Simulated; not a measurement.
**Cr3Te4: settings compared**

Input:

```yaml
crystal:
  lattice:
    - [0.0, 3.81633, 0.0]
    - [6.339026, 0.0, 0.0]
    - [-3.00527, 1.908165, -6.272307]
  atoms:
    - { symbol: Cr, position: [0.0, 0.0, 0.0] }
    - { symbol: Cr, position: [0.263, 0.725, 0.474] }
    - { symbol: Cr, position: [0.737, 0.275, 0.526] }
    - { symbol: Te, position: [0.3635, 0.9915, 0.273] }
    - { symbol: Te, position: [0.6365, 0.0085, 0.727] }
    - { symbol: Te, position: [0.876, 0.444, 0.248] }
    - { symbol: Te, position: [0.124, 0.556, 0.752] }
  symmetry: { tolerance: 0.0003 }
kpoints:
  mp_grid: { grid: [5, 3, 5], shift: [0, 0, 0] }
magnetization:
  spin_polarized: false
scf:
  occupations: { method: fermi_dirac }
hamiltonian:
  pseudopotentials: { kind: paw }
  xc: r2scan
basis:
  ecutwfc: 500
output:
  forces: true
  stress: true
  eigenvalues: true
  write_density: true
  write_potential: true
  elf: true
  volumetric_format: npy
```

The command:

```bash
dft run input.yaml --threads 1 --pin off --max-ram 2560MiB --backend cpu --events-out ev --progress --plain --runs-dir out
```

Origin of the cell: a known structure type with other elements, at an estimated volume, so it need not be a known compound.

The smearing width isn't typed, so it takes its default of 0.1 eV.

Output of this run (shortened):

```
SCF iter   1: F=—  HF=-38124.829560 eV  Δρ=2.07e-2  dr2=9.48e-1  dr2_τ=6.32e-2
SCF iter   2: F=—  HF=-38124.917264 eV  Δρ=1.16e-2  dr2=2.42e-1  dr2_τ=1.08e-2
SCF iter   3: F=—  HF=-38124.905099 eV  Δρ=3.26e-3  dr2=1.26e-2  dr2_τ=5.10e-4
SCF iter   4: F=—  HF=-38124.905839 eV  Δρ=1.42e-3  dr2=1.43e-3  dr2_τ=1.28e-4
SCF iter   5: F=—  HF=-38124.905519 eV  Δρ=3.59e-4  dr2=1.48e-4  dr2_τ=9.80e-6
SCF iter   6: F=—  HF=-38124.905558 eV  Δρ=3.14e-4  dr2=1.90e-4  dr2_τ=4.77e-6
SCF iter   7: F=—  HF=-38124.905591 eV  Δρ=8.81e-5  dr2=5.27e-6  dr2_τ=3.99e-7
SCF iter   8: F=—  HF=-38124.905675 eV  Δρ=4.85e-5  dr2=1.90e-6  dr2_τ=1.35e-7
SCF iter   9: F=—  HF=-38124.905674 eV  Δρ=2.06e-5  dr2=5.58e-7  dr2_τ=1.99e-8
SCF iter  10: F=—  HF=-38124.905675 eV  Δρ=1.02e-5  dr2=1.58e-7  dr2_τ=5.18e-9
SCF iter  11: F=-38124.905675 eV  HF=-38124.905675 eV  Δρ=2.76e-6  dr2=1.30e-8  dr2_τ=6.21e-10
SCF 1 converged in 11 iterations: F = -38124.905675 eV  dr2 = 1.30e-8
SCF converged after 11 iterations
Free energy (F): -38124.905675 eV
Harris-Foulkes:  -38124.905675 eV  (|F-HF|=9.35e-9)
Internal energy: -38124.543315 eV  (E = F + TS)
E sigma→0 (E₀):  -38124.724495 eV
Entropy (-TS):   -0.362359 eV (-51.766 meV/atom)
Fermi energy:    12.908762 eV
--- Per-component energies (eV) ---
  E_band       = -1602.025580
  E_kinetic    = 1760.146675
  E_local      = -9684.618803  (includes V_loc(G=0)·N_el)
  E_nonlocal   = -993.429666
  E_hartree    = 5309.240275
  E_xc         = -872.386533
  E_vxc        = -1044.773304  (∫ρ·V_xc dr)
  E_paw        = -22363.048520  (= ΣΔE_a)
  E_vpaw       = -2322.179192  (= ΣTr[D̂ρ^β])
  E_aug_tail   = 0.000522  (compensation charges beyond the density's cutoff)
  E_vtau       = 64.348434  (kinetic-family band-sum trace: ∫τ·v_τ [+ j·A + Jᵃ·Aᵃ] dr)
  E_ewald      = -11280.769706
  E_core_change = 0.322440  (= ΣΔE_core)
  E_smearing   = -0.362359  (= −TS)
  Σ components = -38124.905675   (vs F -38124.905675, Δ=0.00e0)
--- Forces (eV/Å), atoms counted from 1 ---
  atom   1  Cr     0.000000     0.000000     0.000000
  atom   2  Cr    -0.678273     0.000000    -0.285737
  atom   3  Cr     0.678273     0.000000     0.285737
  atom   4  Te    -0.884019     0.000000     0.392890
  atom   5  Te     0.884019     0.000000    -0.392890
  atom   6  Te     1.049640     0.000000     0.811310
  atom   7  Te    -1.049640     0.000000    -0.811310
  max |Σ_I F_I| component: 0.00e0 eV/Å
--- Stress (GPa, compression-positive) ---
        4.572485       0.000000       1.487064
        0.000000      -2.815595       0.000000
        1.487080       0.000000      -1.759479
  P = ⅓ Tr σ = -0.0009 GPa (-0.009 kbar)
```

The same input was run again with these changes:

1. `hamiltonian.xc` r2scan → revpbe; `crystal.symmetry` { tolerance: 0.0003 } → { detect: false }
2. `basis.ecutwfc` 500 → "51.4 Ry"; `scf.algorithm` default → direct_min
3. `kpoints.mp_grid.grid` [5, 3, 5] → [3, 2, 3]; `scf.occupations.width` default → 0.001; `scf.eigensolver.kind` default → davidson; `basis.precision` default → f64
4. `scf.mixing` default → { algorithm: broyden, beta: 0.95, ndim: 1, preconditioner: none }; `scf.max_iter` default → 100

```tsv
run	end	SCF iterations	P (GPa)	max force component (eV/Å)	moment (μB)	ΔE(σ→0) (meV/atom)
base	converged	11	0.00	1.050	–	0
1	converged	8	2.46	1.064	–	–
2	converged	7	0.00	1.050	–	-1.22
3	converged	18	-0.11	1.146	–	6.50
4	cut by time	22	–	–	–	–
```

Energies are compared only where functional, datasets, charge and starting cell are the same.

Not properties of the system: run 3 (too coarse or loose: `kpoints.mp_grid.grid` = [3, 2, 3]).

Caveats of the base run: no spin polarisation, so a magnetic state may lie lower; no spin-orbit coupling, though heavy elements are present; the k mesh is coarse if the cell is a metal.

Run 1: forces of this functional can be a tenth off on datasets made under PBE.

Time of the base run: 49 s on 1 thread of Intel(R) Xeon(R) Platinum 8488C (Sapphire Rapids) (shared host), peak memory 0.91 GiB, from the program's own first density.
